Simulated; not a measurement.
**Formation energy of LaN in the WC-type structure**

Computed with an electronic-structure code (plane waves, PAW, 420 eV cutoff): PBEsol, scalar-relativistic, no spin polarisation, Γ-centred 10×10×10 mesh, 0.05 eV Gaussian smearing. The datasets are the program's generated set soft_2.

This is a trial structure; measured cells of the compound in the Crystallography Open Database are in space group Fm-3m (rock salt).

The structure is hexagonal, space group P-6m2 (No. 187). The conventional cell has a = 3.518 Å, b = 3.518 Å, c = 3.205 Å, α = 90.00°, β = 90.00°, γ = 120.00°. La (site symmetry -6m2) has 6 N at 2.59 Å as nearest neighbours. N (site symmetry -6m2) is surrounded by 6 La at 2.59 Å. (Neighbours are counted to 15 % beyond the shortest distance.)

The elements were computed in their standard states (gases as isolated molecules) with the same datasets, cutoff and functional. Total energies depend on the potentials used, so only differences within one code and one set of settings carry meaning.

Energy of the relaxed cell (2 atoms, smearing extrapolated to zero): -6542.027 eV. Elements, in eV/atom: La -6161.275, N -378.472.

Problem. What is the formation energy?

Solution. [-6542.027 − (1 × -6161.275 + 1 × -378.472)] / 2 = -1.14 eV/atom, or -110 kJ per mole of atoms.

The value is for 0 K, without zero-point energy and without any correction for the binding of gas molecules. The functional's error in the binding of N₂ enters directly. A negative value shows stability against the elements alone, not against other compounds or structures.

Formal charges La³⁺, N³⁻ balance and leave closed shells on every ion, yet the run finds no gap: the anions' valence bands overlap the cations' empty bands by 0.3 eV on the mesh. Semilocal functionals make gaps too small, by up to about 1 eV in such compounds, so the real crystal may have a narrow gap or be a semimetal.

For elements this heavy, spin–orbit coupling would shift levels and gaps; it isn't included here.

Cost: the PBEsol single point behind this (2 atoms in its input) took 7.7 s of wall time on 4 threads (processor not recorded). The program was a development build.
